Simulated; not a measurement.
## An Al vacancy and a N vacancy, 7.83 Å apart on the ideal sites in wurtzite AlN, 94 atoms, charge 0

All numbers come from an electronic-structure code (PAW, plane waves, no spin–orbit coupling) at the single k point (¼, ¼, ¼) without its symmetry partners. The atoms were relaxed with PBEsol in a fixed cell; other functionals are single points on those atoms unless said otherwise. The valence top and gap of the host come from its small cell on a dense mesh, with the band extrema sought between the mesh points, lined up by the mean potential, PBEsol gap 4.09 eV, r²SCAN gap 4.82 eV.

Cell: a = 9.341 Å, b = 10.787 Å, c = 9.967 Å, α = 90.00°, β = 90.00°, γ = 90.00°.

Nearest atoms after relaxation, from the placed atom (for vacancies from the middle of the vacant sites): N at 0.94 Å, Al at 0.94 Å, Al at 2.36 Å, N at 2.37 Å, Al at 2.39 Å, N at 2.39 Å, Al at 2.39 Å, N at 2.40 Å.

Chemical potentials μ are those of reference phases of the elements at zero temperature by the same functional (the usual solids, diamond for C, grey Sn, and the molecules H2, N2, O2, F2, Cl2, Br2 and S8).

| functional | E(defect) − E(host) − Σ nμ + q·E_VBM (eV) | monopole (eV) | alignment (eV) | formation energy at E_F = VBM (eV) | moment (μB) | wall time, shared host |
| --- | --- | --- | --- | --- | --- | --- |
| PBEsol | 12.90 | 0.00 | 0.00 | 12.90 | 2.0 | 5.3 s on NVIDIA GB200 (relaxation) |

(1) Estimate the formation energy and moment that r²SCAN gives on these atoms.

r²SCAN one-electron levels near the gap (the ten most localised at most), from the host's valence top:

| level (eV) | spin | filling | atoms sharing it | element of the atom with most weight |
| --- | --- | --- | --- | --- |
| 0.03 | up | 1.00 | 8.0 | N |
| 0.26 | up | 1.00 | 5.3 | N |
| 0.30 | down | 1.00 | 10.0 | N |
| 1.17 | down | 1.00 | 6.3 | N |
| 1.35 | down | 0.00 | 4.9 | N |
| 1.47 | down | 0.00 | 5.4 | N |
| 4.25 | up | 0.00 | 10.9 | Al |
| 4.25 | down | 0.00 | 10.9 | Al |
| 4.31 | up | 0.00 | 10.9 | Al |
| 4.31 | down | 0.00 | 10.9 | Al |

All elements are taken at their own reference at once; growth conditions shift these energies, within the limits that competing phases set.

One k point and a cell of this size can leave errors of several tenths of an eV in such numbers.

Results:

(1) 13.60 eV at E_F = VBM, moment 2.0 μB.

The neutral pair keeps a moment of 2.0 μB with both functionals, and the r²SCAN levels suggest incomplete charge transfer between the vacancies. The two empty spin-down levels at 1.35 and 1.47 eV are nitrogen-dominated, as expected for holes in the N 2p dangling bonds around the aluminium vacancy. The empty Al-dominated levels high in the gap show no spin splitting. This fits a nitrogen vacancy that has given one electron to the acceptor but probably retains a spin-paired couple in its deeper, symmetric Al-derived orbital. Full transfer would instead fill the nitrogen holes and quench the moment.

The large formation energy reflects the bonds broken at two sites, but also the elemental references. Because the pair removes one formula unit, equilibrium with AlN lowers its energy by the full formation enthalpy, equally under Al-rich and N-rich conditions. Without the separate vacancies and a competing singlet, neither binding nor a triplet ground state is established.
